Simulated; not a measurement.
# Is this CdCl2 structure a true minimum?

The structure comes from a generated guess, relaxed at this level; another structure or a mixture of phases may lie lower.

Theory: DFT PBE, scalar-relativistic, plane waves, PAW. Cutoff 420 eV; k points 6×6×4 on the computed 9-atom cell (Γ-centred); Gaussian smearing, width 0.02 eV; no spin polarisation.

The cell below (9 atoms, space group P6_222 (No. 180)) is relaxed within its symmetry.

```
Cd Cl
1.0
     7.35088    0.00000    0.00000
    -3.67544    6.36604    0.00000
     0.00000    0.00000    8.59537
Cd Cl
3 6
Direct
  0.00000 0.50000 0.64352
  0.50000 0.50000 0.31018
  0.50000 0.00000 0.97685
  0.82148 0.64236 0.47644
  0.17852 0.35764 0.47644
  0.82088 0.17852 0.80977
  0.17912 0.82148 0.80977
  0.35764 0.17912 0.14311
  0.64236 0.82088 0.14311
```

For the test it was strained at random (σ = 1.5 % a component), the atoms were moved at random (σ = 0.15 Å), and all was relaxed again on a coarse 3×3×2 mesh (in the run’s order of axes) with 0.10 eV smearing, with no symmetry imposed.

Task: Does it come back?

Result: It doesn't return. The energy falls by 56 meV/atom on that mesh, the volume changes by -24.2 %, and the end has space group C2 (No. 5) at a loose tolerance. Relaxed again on a 4×4×4 mesh with 0.02 eV smearing, the new structure lies 56 meV/atom below the first (mesh in the axes of the run's cell; the cell below is made exact in the group named). Space group P1 (No. 1), triclinic, a = 6.631 Å, b = 6.669 Å, c = 7.912 Å, α = 90.0°, β = 90.0°, γ = 60.6°. Cd on its first site has 4 Cl at 2.50–2.52 Å; around Cd on its second site lie 4 Cl at 2.50–2.52 Å; Cd on its third site is surrounded by 4 Cl at 2.50–2.52 Å; Cl on its first site has 2 Cd at 2.50–2.52 Å; 5 more sites not described.

Space group P1 (No. 1). a = 6.631 Å, b = 6.669 Å, c = 7.912 Å, α = 90.00°, β = 89.95°, γ = 60.59°
| atom | site | symmetry | x | y | z |
| --- | --- | --- | --- | --- | --- |
| Cd | 1a | 1 | 0.0009 | 0.5555 | 0.3557 |
| Cd | 1a | 1 | 0.5550 | 0.4458 | 0.6906 |
| Cd | 1a | 1 | 0.4428 | 0.9998 | 0.0240 |
| Cl | 1a | 1 | 0.9538 | 0.3798 | 0.6219 |
| Cl | 1a | 1 | 0.3323 | 0.6246 | 0.4260 |
| Cl | 1a | 1 | 0.6809 | 0.9521 | 0.2813 |
| Cl | 1a | 1 | 0.0439 | 0.3182 | 0.0997 |
| Cl | 1a | 1 | 0.3664 | 0.6754 | 0.9505 |
| Cl | 1a | 1 | 0.6240 | 0.0489 | 0.7611 |

Wall time of the runs with 9 atoms in the input, where recorded: PBE single point, 7.1 s; PBE cell relaxation (3 runs), 69 s to 4.2 min each. They ran on one thread of Intel Xeon Platinum 8488C (Sapphire Rapids). Launch command: `dft run input.yaml --threads 1 --pin off --max-ram 2560MiB --backend cpu --events-out ev --progress --plain --runs-dir out`. Each time covers all that its run computed. The hosts were shared, so the times are rough. The program was a development build.
